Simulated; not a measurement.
All numbers below come from DFT PBE, scalar-relativistic, plane waves, PAW. All cells share a 420 eV cutoff and Γ-centred k meshes spaced at most about 0.3 Å⁻¹ (about 0.25 or finer for metals, 2π included). No spin polarisation in the final relaxations.

All energies are static (0 K, no zero-point motion).

Compare these two cells of Mg3Si2N, each relaxed at this level.

A.

```cif
data_structure
_symmetry_space_group_name_H-M 'P6/mmm'
_symmetry_Int_Tables_number 191
_cell_length_a 5.6227
_cell_length_b 5.6227
_cell_length_c 6.6416
_cell_angle_alpha 90.000
_cell_angle_beta 90.000
_cell_angle_gamma 120.000
_cell_volume 181.84
loop_
_atom_site_label
_atom_site_type_symbol
_atom_site_symmetry_multiplicity
_atom_site_Wyckoff_symbol
_atom_site_fract_x
_atom_site_fract_y
_atom_site_fract_z
_atom_site_occupancy
Mg1 Mg 3 g 0.50000 0.00000 0.50000 1
Si1 Si 2 e 0.00000 0.00000 0.75777 1
N1 N 1 b 0.00000 0.00000 0.50000 1
```

B.

```cif
data_structure
_symmetry_space_group_name_H-M 'P-3m1'
_symmetry_Int_Tables_number 164
_cell_length_a 4.4516
_cell_length_b 4.4516
_cell_length_c 5.4817
_cell_angle_alpha 90.000
_cell_angle_beta 90.000
_cell_angle_gamma 120.000
_cell_volume 94.08
loop_
_atom_site_label
_atom_site_type_symbol
_atom_site_symmetry_multiplicity
_atom_site_Wyckoff_symbol
_atom_site_fract_x
_atom_site_fract_y
_atom_site_fract_z
_atom_site_occupancy
Mg1 Mg 2 d 0.66667 0.33333 0.88908 1
Mg2 Mg 1 b 0.00000 0.00000 0.50000 1
Si1 Si 2 d 0.66667 0.33333 0.39413 1
N1 N 1 a 0.00000 0.00000 0.00000 1
```

**Question.** Which would you expect to be lower, and how large is the difference?

**Answer.** B is lower, by 245 meV/atom. A has space group P6/mmm (No. 191), 30.3 Å³/atom and no gap on its mesh; B has space group P-3m1 (No. 164), 15.7 Å³/atom and no gap. Counting Mg or Si atoms around N (for each partner element, those within 1.25 times its shortest distance or 1.15 times the sum of covalent radii, where it is the nearest in units of that sum or under 1.3; the shortest distance is added where it is long for a bond), A has N 2 and B has N 8 from 2.6 Å. Even the lower one lies +0.36 eV/atom against the reference forms of the elements (uncorrected), so neither is stable at this level. In A, around Mg lie 2 N at 2.81 Å, 4 Mg at 2.81 Å and 4 Si at 3.29 Å; Si has 1 N at 1.71 Å, 1 Si at 3.22 Å and 6 Mg at 3.29 Å; around N lie 2 Si at 1.71 Å and 6 Mg at 2.81 Å. In B, Mg on a site of symmetry 3m has 3 N at 2.64 Å, 2 Si at 2.71–2.77 Å, 3 Mg at 2.84 Å, 3 Si at 3.00 Å and 3 Mg at 3.34 Å; Si has 5 Mg at 2.63–2.77 Å, 3 Si at 2.82 Å, 3 Mg at 3.00 Å and 3 N at 3.36 Å; N has 8 Mg at 2.64–2.74 Å and 6 Si at 3.36 Å; 1 more site not described. Both come from invented guesses. A third cell relaxed alike, in P4/mmm, lies 275 meV/atom below the lower of the two.

No dispersion correction is applied, so the spacing and binding between layers, chains or molecules are poorly described (P6/mmm), and this can change margins and order among such cells. A magnetic state wasn't ruled out in cells without spin, among them P-3m1. Cells relaxed within their symmetry can be saddle points.

Run times: 3 of the runs behind this (PBE cell relaxation; inputs of 6 atoms) needed 1.9 to 3.5 min of wall time each, on one thread of Intel Xeon at 2.5 GHz (Skylake/Cascade Lake). Launch command: `dft run input.yaml --threads 1 --pin off --max-ram 2560MiB --backend cpu --events-out ev --progress --plain --runs-dir out`. The hosts were shared, and the program was a development build.
